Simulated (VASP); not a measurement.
# BN: electric field gradients, by functional

BN, R3m (no. 160), 2 atoms in the cell.

| Functional | Vzz of B (V/Å²) | Vzz of N (V/Å²) |
|---|---|---|
| PBE | 34.79 | 2.98 |
| HSE06 | 37.13 | 0.41 |
| PBE0 | 37.27 | 0.10 |
| B3LYP | 38.39 | 1.84 |

## Input of the first row

INCAR:
```
SYSTEM = BN
  ALGO = Normal
  EDIFF = 1E-7
  ENCUT = 600
  GGA = PE
  ISMEAR = 0
  KPAR = 2
  LASPH = .TRUE.
  LCHARG = .FALSE.
  LEFG = .TRUE.
  LREAL = .FALSE.
  LWAVE = .FALSE.
  NELM = 120
  PREC = Accurate
  QUAD_EFG = 20.44 40.59
  SIGMA = 0.02
```

KPOINTS:
```
k-points
0
Gamma
  7 7 7
```

POSCAR:
```
BN
1.0
    1.2511217832      0.7223354983      3.3729344033
   -1.2511217832      0.7223354983      3.3729344033
    0.0000000000     -1.4446709966      3.3729344033
N B
1 1
Direct
    0.6672382000      0.6672382000      0.6672382000
    0.0003288000      0.0003288000      0.0003288000
```

Commands:
```
cat potpaw_PBE.64/N/POTCAR potpaw_PBE.64/B/POTCAR > POTCAR
mpirun -np 2 vasp_std > vasp.out
```

VASP 6.6.1 took 10 s on 2 cores (Intel Xeon Platinum 8375C @ 2.90GHz (Ice Lake)), a shared host.
